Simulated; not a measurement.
# BaCeO3 (perovskite): a single-point run

The task is a single-point run on BaCeO3 (perovskite). The structure is shown as the input types it.

Method: DFT PBE, scalar-relativistic, plane waves, PAW.

1 further run of the same task is left out (it didn't finish).

### Step 1. Starting point

Symmetry: Pm-3m, No. 221, cubic system. The conventional cell has a = 4.469 Å, b = 4.469 Å, c = 4.469 Å, α = 90.00°, β = 90.00°, γ = 90.00°. Ba (site symmetry m-3m) is surrounded by 12 O at 3.16 Å. Ce (site symmetry m-3m) is surrounded by 6 O at 2.23 Å. O (site symmetry 4/mmm) has 2 Ce at 2.23 Å and 4 Ba at 3.16 Å as nearest neighbours.

Structure file:

```
CELL_PARAMETERS angstrom
4.46882 0.00000 0.00000
0.00000 4.46882 0.00000
0.00000 0.00000 4.46882
ATOMIC_POSITIONS crystal
Ba 0.00000 0.00000 0.00000
Ce 0.50000 0.50000 0.50000
O 0.00000 0.50000 0.50000
O 0.50000 0.50000 0.00000
O 0.50000 0.00000 0.50000
```

### Step 2. Running it

File input.yaml:

```yaml
crystal:
  lattice:
    - [4.4688215623, 0.0, 0.0]
    - [0.0, 4.4688215623, 0.0]
    - [0.0, 0.0, 4.4688215623]
  atoms:
    - { symbol: Ba, position: [0.0, 0.0, 0.0] }
    - { symbol: Ce, position: [0.5, 0.5, 0.5] }
    - { symbol: O, position: [0.0, 0.5, 0.5] }
    - { symbol: O, position: [0.5, 0.5, 0.0] }
    - { symbol: O, position: [0.5, 0.0, 0.5] }
basis:
  ecutwfc: 420
  ecutrho_ratio: 1
kpoints:
  mp_grid: { grid: [6, 6, 6] }
hamiltonian:
  xc: pbe
scf:
  occupations: { method: gaussian, width: 0.05 }
  max_iter: 75
output:
  forces: true
  stress: true
```

Command:

```
$ dft run input.yaml --threads 4 --pin off --max-ram 8192MiB --backend cpu --events-out ev --progress --plain --runs-dir out
```

Q: Will this input give a usable result? If not, why, and what should change?

The run converged and reported no error, with warnings (cutoff below recommended). Its log warns: «basis.ecutrho_ratio = 1 (ecutrho = 420 eV) is below the records' recommended 1680 eV»

Look at the input: basis.ecutrho_ratio is 1. The density grid can't hold the products of the orbitals.

Run again and compare: set basis.ecutrho_ratio to 4.

One of the runs behind this, the PBE single point (5 atoms in its input), needed 2.2 s of wall time on 4 threads of AMD EPYC (Zen 3), with a peak memory of 0.45 GiB. The host was shared with other jobs. The program was a development build.
